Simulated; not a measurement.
Input

```yaml
crystal:
  lattice:
    - [-1.435660232, 1.435660232, 1.435660232]
    - [1.435660232, -1.435660232, 1.435660232]
    - [1.435660232, 1.435660232, -1.435660232]
  atoms:
    - { symbol: Ni, position: [0.0, 0.0, 0.0], spin: 0.685 }
hamiltonian:
  xc: r2scan
  pseudopotentials:
    kind: paw
    paw:
      Ni: "pseudopotentials/Ni.paw"
basis:
  ecutwfc: 500
  fft_grid_basis: typed
kpoints:
  mp_grid: { grid: [18, 18, 18], shift: [0, 0, 0] }
magnetization:
  spin_polarized: true
scf:
  occupations: { method: fermi_dirac, width: 0.05 }
  lower_state_search: "off"
output:
  stress: true
```

Output

```
Engine: dft, x86_64-unknown-linux-gnu
Pseudopotentials: kind: paw
Pseudopotential: Ni, paw, valence charge 18, recommended cutoff 500 eV (meta_gga) 
Functional definition: r2SCAN
  parameter k0 = 0.174
  parameter k1 = 0.065
  parameter a1 = 4.9479
  exchange = r2scan_x(k0 = k0, k1 = k1, a1 = a1)
  correlation = r2scan_c
Crystal: 1 atoms, lattice volume = 11.836 Å³
Basis set: ecut = 500 eV, 321 PW (Γ), exchange–correlation on 80×80×80 points (64 copies of the dense FFT grid, shifted against one another)
Bands: 14, of which v1, the nominal top of the filled ones, is band 9 counted from 1 (8 counted from 0)
Symmetry: 48 space group operations
Space group: Im-3m (ITA 229), of the structure as read, at distance tolerance 2.3e-5 Å
Magnetic group: BNS 229.140 (UNI 1642), of the structure as read, at distance tolerance 2.3e-5 Å
k-points: 195 of 5832
Non-local potential: Ni, projectors of the file, l = 0: 3, l = 1: 2, l = 2: 3, l = 3: 1
PAW form: soft (Blöchl's): semilocal exchange-correlation on the pseudo side does not see the compensation charge
PAW frozen core: Ni, regenerated for the run's functional (the file was generated under x = pbe(κ = 0.804, μ = 0.2195149727645171), c = pbe(β = 0.06672455060314922))
PAW one-centre angular grid: Ni, 590 points (default); XC on 160 Gauss nodes
Initial density: superposition of atomic densities (chi_scale 0.1, normalization cell)
Starting moments: Σ|m| = 0.685 μB on 1 of 1 site
Initial wavefunctions: pseudopotential atomic-orbital guess
Functional: x = r2scan, c = r2scan; τ floored in thin density (d = 2e-4 eV/Å³)
iter 1 solved again at ethr=2.20e-3 eV; its pass at ethr=3.10e-3 eV (dr2=3.96e-1 eV) is discarded
SCF iter   1: F=-5844.883834 eV  HF=-5845.004172 eV  |F-HF|=1.20e-1  |Δ(HF+E_count)|=         —  Δρ=4.95e-2 (↑4.95e-2 ↓3.13e-2)  dr2=3.94e-1  dr2_τ=6.04e-3  dr2_m=1.63e-2  M=0.620 μB ∫|m|=0.652 μB  β_m=1.00  ethr=2.20e-3  ⟨swp⟩=1.0  Hψ=39786  notcnv=0
SCF iter   2: F=-5845.054690 eV  HF=-5845.042380 eV  |F-HF|=1.23e-2  |Δ(HF+E_count)|=   3.82e-2  Δρ=1.72e-2 (↑7.14e-3 ↓1.72e-2)  dr2=9.46e-3  dr2_τ=9.66e-4  dr2_m=1.01e-2  M=0.637 μB ∫|m|=0.721 μB  β_m=1.00  ethr=2.19e-3  ⟨swp⟩=3.0  Hψ=11440  notcnv=0  κ⁻¹=1.0e0(r=1)
SCF iter   3: F=-5845.081406 eV  HF=-5845.045102 eV  |F-HF|=3.63e-2  |Δ(HF+E_count)|=   2.72e-3  Δρ=1.14e-2 (↑1.14e-2 ↓1.10e-2)  dr2=2.41e-2  dr2_τ=1.09e-4  dr2_m=3.74e-4  M=0.628 μB ∫|m|=0.732 μB  β_m=0.30  ethr=5.25e-5  ⟨swp⟩=2.2  Hψ=14585  notcnv=0  defer=88  κ⁻¹=1.9e-4(r=2)
SCF iter   4: F=-5845.079011 eV  HF=-5845.072430 eV  |F-HF|=6.58e-3  |Δ(HF+E_count)|=   2.73e-2  Δρ=1.19e-2 (↑6.07e-3 ↓1.19e-2)  dr2=1.95e-2  dr2_τ=5.60e-5  dr2_m=1.65e-3  M=0.641 μB ∫|m|=0.751 μB  β_m=1.00  ethr=5.25e-5  ⟨swp⟩=3.3  Hψ=13852  notcnv=0  defer=170  κ⁻¹=4.9e-5(r=3)
SCF iter   5: F=-5845.091194 eV  HF=-5845.074506 eV  |F-HF|=1.67e-2  |Δ(HF+E_count)|=   2.08e-3  Δρ=2.30e-3 (↑5.19e-4 ↓2.30e-3)  dr2=3.12e-4  dr2_τ=3.27e-5  dr2_m=1.76e-4  M=0.639 μB ∫|m|=0.759 μB  β_m=1.00  ethr=5.25e-5  ⟨swp⟩=2.4  Hψ=11161  notcnv=0  defer=189  κ⁻¹=5.8e-7(r=4)
SCF iter   6: F=-5845.092137 eV  HF=-5845.081636 eV  |F-HF|=1.05e-2  |Δ(HF+E_count)|=   7.13e-3  Δρ=2.95e-3 (↑3.99e-4 ↓2.95e-3)  dr2=6.77e-4  dr2_τ=2.10e-6  dr2_m=1.87e-4  M=0.642 μB ∫|m|=0.769 μB  β_m=1.00  ethr=1.73e-6  ⟨swp⟩=2.2  Hψ=9800  notcnv=0  defer=189  κ⁻¹=3.5e-7(r=5)
SCF iter   7: F=-5845.092886 eV  HF=-5845.085844 eV  |F-HF|=7.04e-3  |Δ(HF+E_count)|=   4.21e-3  Δρ=2.25e-3 (↑6.54e-4 ↓2.25e-3)  dr2=3.07e-4  dr2_τ=2.17e-6  dr2_m=1.05e-4  M=0.644 μB ∫|m|=0.776 μB  β_m=1.00  ethr=1.73e-6  ⟨swp⟩=2.3  Hψ=9712  notcnv=0  defer=190  κ⁻¹=8.2e-9(r=6)
SCF iter   8: F=-5845.093330 eV  HF=-5845.088716 eV  |F-HF|=4.61e-3  |Δ(HF+E_count)|=   2.87e-3  Δρ=2.08e-3 (↑7.23e-4 ↓2.08e-3)  dr2=3.06e-4  dr2_τ=2.00e-6  dr2_m=7.19e-5  M=0.647 μB ∫|m|=0.782 μB  β_m=1.20  ethr=1.71e-6  ⟨swp⟩=2.1  Hψ=7740  notcnv=0  defer=190
Mixer restart at iter 8: flushing history
spin-set hold released at iteration 8 (site moments contracting): the magnetisation degrees of freedom join the quasi-Newton model from the next iteration; the mixer history was flushed
SCF iter   9: F=-5845.093735 eV  HF=-5845.090421 eV  |F-HF|=3.31e-3  |Δ(HF+E_count)|=   1.70e-3  Δρ=9.94e-4 (↑8.79e-4 ↓9.94e-4)  dr2=4.18e-5  dr2_τ=1.44e-6  dr2_m=2.07e-5  M=0.648 μB ∫|m|=0.787 μB  β_m=1.20  ethr=1.70e-6  ⟨swp⟩=2.1  Hψ=9385  notcnv=0  defer=190  κ⁻¹=1.0e0(r=1)
SCF iter  10: F=-5845.093950 eV  HF=-5845.091738 eV  |F-HF|=2.21e-3  |Δ(HF+E_count)|=   1.32e-3  Δρ=1.09e-3 (↑6.05e-4 ↓1.09e-3)  dr2=4.58e-5  dr2_τ=6.83e-7  dr2_m=2.81e-5  M=0.650 μB ∫|m|=0.791 μB  β_m=1.20  ethr=2.32e-7  ⟨swp⟩=2.1  Hψ=8570  notcnv=0  defer=190  κ⁻¹=7.2e-3(r=2)
SCF iter  11: F=-5845.094374 eV  HF=-5845.094365 eV  |F-HF|=9.89e-6  |Δ(HF+E_count)|=   2.63e-3  Δρ=1.98e-4 (↑1.98e-4 ↓6.82e-5)  dr2=4.25e-6  dr2_τ=5.24e-8  dr2_m=6.21e-7  M=0.658 μB ∫|m|=0.808 μB  β_m=1.20  ethr=2.32e-7  ⟨swp⟩=2.1  Hψ=9494  notcnv=0  defer=190  κ⁻¹=1.5e-3(r=3)
SCF iter  12: F=-5845.094379 eV  HF=-5845.094374 eV  |F-HF|=4.88e-6  |Δ(HF+E_count)|=   9.73e-6  Δρ=4.61e-5 (↑4.61e-5 ↓2.37e-5)  dr2=1.42e-7  dr2_τ=1.44e-9  dr2_m=8.81e-8  M=0.659 μB ∫|m|=0.809 μB  β_m=1.20  ethr=2.36e-8  ⟨swp⟩=2.1  Hψ=8872  notcnv=0  defer=190  κ⁻¹=4.3e-4(r=4)
SCF iter  13: F=-5845.094380 eV  HF=-5845.094377 eV  |F-HF|=3.11e-6  |Δ(HF+E_count)|=   2.56e-6  Δρ=4.64e-5 (↑4.64e-5 ↓2.90e-5)  dr2=6.00e-8  dr2_τ=7.34e-10  dr2_m=1.26e-7  M=0.660 μB ∫|m|=0.810 μB  β_m=1.20  ethr=5.56e-10  ⟨swp⟩=4.9  Hψ=19086  notcnv=0  κ⁻¹=1.2e-5(r=5)
SCF iter  14: F=-5845.094380 eV  HF=-5845.094377 eV  |F-HF|=3.06e-6  |Δ(HF+E_count)|=   7.86e-8  Δρ=4.56e-5 (↑4.56e-5 ↓2.90e-5)  dr2=5.62e-8  dr2_τ=7.35e-10  dr2_m=1.23e-7  M=0.660 μB ∫|m|=0.810 μB  β_m=1.20  ethr=3.33e-10  ⟨swp⟩=3.0  Hψ=13348  notcnv=0  κ⁻¹=3.4e-8(r=6)
SCF iter  15: F=-5845.094381 eV  HF=-5845.094379 eV  |F-HF|=1.58e-6  |Δ(HF+E_count)|=   2.20e-6  Δρ=2.12e-5 (↑1.98e-5 ↓2.12e-5)  dr2=6.22e-10  dr2_τ=5.90e-11  dr2_m=4.54e-8  M=0.660 μB ∫|m|=0.810 μB  β_m=1.20  ethr=3.12e-10  ⟨swp⟩=4.9  Hψ=19589  notcnv=0  κ⁻¹=5.0e-10(r=7)
SCF iter  16: F=-5845.094381 eV  HF=-5845.094380 eV  |F-HF|=5.24e-7  |Δ(HF+E_count)|=   1.28e-6  Δρ=1.53e-5 (↑1.35e-5 ↓1.53e-5)  dr2=4.91e-10  dr2_τ=3.17e-11  dr2_m=2.24e-8  M=0.660 μB ∫|m|=0.811 μB  β_m=1.20  ethr=3.45e-12  ⟨swp⟩=4.2  Hψ=17703  notcnv=0  κ⁻¹=4.9e-10(r=8)
SCF iter  17: F=-5845.094381 eV  HF=-5845.094381 eV  |F-HF|=7.80e-9  |Δ(HF+E_count)|=   6.23e-7  Δρ=6.26e-7 (↑6.26e-7 ↓5.33e-7)  dr2=1.18e-11  dr2_τ=1.18e-12  dr2_m=2.09e-11  M=0.661 μB ∫|m|=0.811 μB  ethr=2.73e-12  ⟨swp⟩=4.4  Hψ=18127  notcnv=0
SCF 1 converged in 17 iterations: F = -5845.094381 eV  dr2 = 1.18e-11
this state was not tested for a lower state beside it, because the mixer in use, unlike msr1, does not test its closes by its own steps (another_mixer; see scf.mixing.algorithm and scf.lower_state_search)
SCF converged after 17 iterations
Magnetization: 0.6606 μB (9.3303 up, 8.6697 down)
Absolute magnetization: 0.8122 μB (∫|ρ↑−ρ↓|, with the PAW one-centre terms)
Spin contamination: 0.0188 ħ² per cell (⟨S²⟩ above its minimum at these occupations)
Per-site moments (μB) at R_I (Å): [(0.725231871782027, 1.0257375414949252)]
Free energy (F): -5845.094381 eV
Harris-Foulkes:  -5845.094381 eV  (|F-HF|=7.80e-9)
Internal energy: -5845.084877 eV  (E = F + TS)
E sigma→0 (E₀):  -5845.089629 eV
Entropy (-TS):   -0.009504 eV (-9.504 meV/atom)
Fermi energy:    16.097497 eV
--- Per-component energies (eV) ---
  E_band       = -338.474589
  E_kinetic    = 280.611155
  E_local      = -3584.393718  (includes V_loc(G=0)·N_el)
  E_nonlocal   = 642.642244
  E_hartree    = 1496.747159
  E_xc         = -77.623693
  E_vxc        = -115.164159  (∫ρ·V_xc dr)
  E_paw        = -1646.151218  (= ΣΔE_a)
  E_vpaw       = -564.175559  (= ΣTr[D̂ρ^β])
  E_aug_tail   = 0.000222  (compensation charges beyond the density's cutoff)
  E_vtau       = 8.510790  (kinetic-family band-sum trace: ∫τ·v_τ [+ j·A + Jᵃ·Aᵃ] dr)
  E_ewald      = -2956.616960
  E_core_change = -0.300069  (= ΣΔE_core)
  E_smearing   = -0.009504  (= −TS)
  E_closure    = -0.000000  (closes the sum)
  Σ components = -5845.094381   (vs F -5845.094381, Δ=0.00e0)
--- Stress (GPa, compression-positive) ---
      -18.443004      -0.000000      -0.000000
       -0.000000     -18.443004       0.000000
        0.000000      -0.000000     -18.443004
  P = ⅓ Tr σ = -18.4430 GPa (-184.430 kbar)
```

Command:

```sh
dft run input.yaml --threads 1 --pin off --max-ram 3584MiB --backend cpu --events-out ev --progress --plain --runs-dir out
```

On 1 thread of Intel(R) Xeon(R) Platinum 8259CL CPU @ 2.50GHz (Skylake/Cascade Lake) (shared host) this took about 21 s of wall time and 21 s of CPU time.
